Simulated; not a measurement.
**Two states of NiRh2S4**

```xyz
7
Lattice="0.0283 3.4350 0.0477 5.7865 -1.6698 -0.0105 2.7985 -0.0491 -5.1835" Properties=species:S:1:pos:R:3 pbc="T T T"
S     2.8697    0.0691   -2.7259
S     5.7489    1.8635   -2.2813
S     1.5820    1.8036   -0.1673
S     7.0016   -0.1067   -5.0731
Rh    3.5825    1.6747   -1.4380
Rh    4.9101   -0.1051   -3.6422
Ni    5.8014   -1.5197   -0.0752
```

The numbers come from plane-wave PAW DFT: r2SCAN, 500 eV, 6×4×4 (shifted by 0.5, 0, 0 steps) k points, fermi-dirac occupations (width 0.1 eV). Nothing was relaxed.

State A: no moments (no spin polarisation). State B: Ni7 up (collinear spin).

**Question.** Which state is lower, and how do they differ?

**Answer.** State B is lower by 4.1 meV an atom at zero smearing; in free energy at this smearing B lies -3.1 meV an atom from A. So small a gap isn't resolved on this mesh where a state is a metal.

```
state  free energy (meV/atom)  largest moment in a small sphere (μB)  net moment (μB/cell)  gap on mesh (eV)  pressure (GPa)  largest force (eV/Å)
    A                     3.1                                   0.00                  0.00             metal            12.1                  3.05
    B                     0.0                                   0.59                  0.70             metal            12.8                  3.10
```

Origin: a cell with some sites substituted, so it need not be a known compound. Caveats: semilocal functionals often miss the gap of such magnets; the k mesh is coarse if the cell is a metal; atoms or cell far from equilibrium.

Of two timed runs behind this (inputs of 7 atoms), the shorter took 88 s of wall time and the longer 2.2 min, on one thread (processor not recorded). The program was a development build.
